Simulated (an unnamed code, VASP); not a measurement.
Two plane-wave programs on C

```xyz
1
Lattice="4.2552 0.0000 0.0000 0.0000 4.2552 0.0000 0.0000 0.0000 1.2823" Properties=species:S:1:pos:R:3 pbc="T T T"
C     2.1276    2.1276    0.6411
```

The cell was built by a generator and needn't be a form met in nature.

Alike in both runs: task relaxation of cell and atoms; functional PBE; k mesh 6 × 6 × 20; occupations fermi-dirac, width 0.05 eV; no spin polarisation.

|  | VASP | unnamed code |
| --- | --- | --- |
| version | VASP 6.6.1 | unnamed code |
| potentials or method | VASP PAW PBE potentials, release 64 (C) | unnamed-code PAW |
| plane-wave cutoff (eV) | 600 | 420 |
| valence electrons in the cell | 4 | 4 |

|  | VASP | unnamed code | unnamed code less VASP |
| --- | --- | --- | --- |
| gap on the k mesh at the Fermi level, each at its own relaxed structure (eV) | none | none | - |
| relaxed volume (Å³/atom) | 15.44 | 15.75 | +0.309 |
| relaxed cell length with the largest relative difference (Å) | 3.469 | 3.502 | +0.0334 |
| energy change over the relaxation (meV/atom) | -30 | -23 | +6.9 |

A gap of «none» marks a metal or a gap that the smearing closes.

Caveats: the volume moved by over 15 %; the plane-wave basis is chosen anew once the cell has moved, so the energies of steps on either side of that aren't comparable (unnamed code); the pressure holds a Pulay correction of +0.4 GPa for the finite cutoff (unnamed code).

Cost of the runs:

|  | VASP | unnamed code |
| --- | --- | --- |
| wall time | not given | 11 s |
| run on | 1 core | 2 threads |
| processor | Intel Xeon Platinum 8259CL (Skylake/Cascade Lake) | Arm Neoverse V1 |
| launch command | `mpirun -np 1 vasp_std > vasp.out` | `dft run input.yaml --threads 2 --pin off --max-ram 5632MiB --backend cpu --events-out ev --progress --plain --runs-dir out` |

Each run was timed once on a host shared with other jobs, which can slow it. The unnamed code's time covers its whole relaxation, of 15 steps. The unnamed code was a development build.
